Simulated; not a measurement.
## Relaxing palladium (dhcp)

All numbers below come from DFT, LDA (PW92), plane waves (420 eV) with PAW, scalar-relativistic. (PAW data from PBE, frozen cores regenerated.)

k-point mesh 13×13×4, Fermi-Dirac smearing 0.05 eV, starting moments 0.50 ×2, -0.50 ×2 μB. Cell and atoms relax.

Starting structure:

```
CELL_PARAMETERS angstrom
2.75050 0.00000 0.00000
-1.37525 2.38200 0.00000
0.00000 0.00000 8.98313
ATOMIC_POSITIONS crystal
Pd 0.00000 0.00000 0.00000
Pd 0.00000 0.00000 0.50000
Pd 0.33333 0.66667 0.25000
Pd 0.66667 0.33333 0.75000
```

Problem. What cell does the relaxation end in?

Solution. P6_3/mmc with a = 2.706 Å, c = 8.946 Å (c/a = 3.307); 14.18 Å³ per atom against 14.71 at the start (-3.6 %).

Problem. How much energy does the relaxation gain?

Solution. 13.8 meV per atom.

Path of the relaxation (the plane waves are chosen anew near the end, which can shift the energy a little):

```csv
step,E − E(final) (meV/atom),V (Å³/atom),P (GPa),max force (eV/Å)
0,13.83,14.714,-7.56,0.000
1,12.98,13.682,8.82,0.000
2,0.09,14.215,-0.59,0.000
3,-0.07,14.180,-0.03,0.000
4,-0.10,14.173,0.09,0.000
5,-0.11,14.178,0.00,0.000
6,0.00,14.178,0.01,0.000
```

Problem. Which magnetic state does it end in?

Solution. non-magnetic.

Time and hardware: the run behind this (4 atoms in its input) took 73 s (wall time) on 2 threads of Arm Neoverse V1. The command was `dft run input.yaml --threads 2 --pin off --max-ram 5120MiB --backend cpu --events-out ev --progress --plain --runs-dir out`. The host was shared, and the program was a development build.
